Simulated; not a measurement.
Method: DFT PBE, scalar-relativistic, plane waves, PAW. Settings: cutoff 420 eV, Γ-centred meshes spaced at most about 0.3 Å⁻¹, and about 0.25 Å⁻¹ or finer for metals (2π included), Gaussian smearing. No spin polarisation.

All energies are static (0 K, no zero-point motion).

Two forms of CsSi4Sb2 were relaxed alike.

A.

```xyz
7
Lattice="-3.6357 3.6357 3.8304 3.6357 -3.6357 3.8304 3.6357 3.6357 -3.8304" Properties=species:S:1:pos:R:3 pbc="T T T"
Cs    0.0000    0.0000    0.0000
Si    0.0000    1.6715    3.8304
Si    1.6715    0.0000    3.8304
Si    1.9642    3.6357    0.0000
Si    3.6357    1.9642    0.0000
Sb    3.6357    0.0000    1.9152
Sb    0.0000    3.6357    1.9152
```

B.

```xyz
7
Lattice="0.0000 4.6959 5.5504 3.8210 0.0000 5.5504 3.8210 4.6959 0.0000" Properties=species:S:1:pos:R:3 pbc="T T T"
Cs    0.0000    0.0000    0.0000
Si    3.8210    5.8636    6.7462
Si    3.8210    3.5281    4.3546
Si    3.8210    3.5281    6.7462
Si    3.8210    5.8636    4.3546
Sb    5.7315    7.0438    8.3256
Sb    1.9105    2.3479    2.7752
```

Task: Which would you expect to be lower, and how large is the difference?

Result: B is lower, by 11 meV/atom. A has space group I4/mmm (No. 139), 28.9 Å³/atom and no gap on its mesh; B has space group Fmmm (No. 69), 28.5 Å³/atom and no gap. Counting Cs or Si atoms around Sb (for each partner element, those within 1.25 times its shortest distance or 1.15 times the sum of covalent radii, where it is the nearest in units of that sum or under 1.3), A and B both have Sb 8. A and B both hold Si–Si units of three or more atoms. Even the lower one lies +0.15 eV/atom against the reference forms of the elements (uncorrected), so neither is stable at this level. Both come from invented guesses.

The k mesh leaves some 4 meV/atom of noise in the energy of each metallic cell. Spin–orbit coupling, which can matter for Sb, is left out. Cells relaxed within their symmetry can be saddle points.
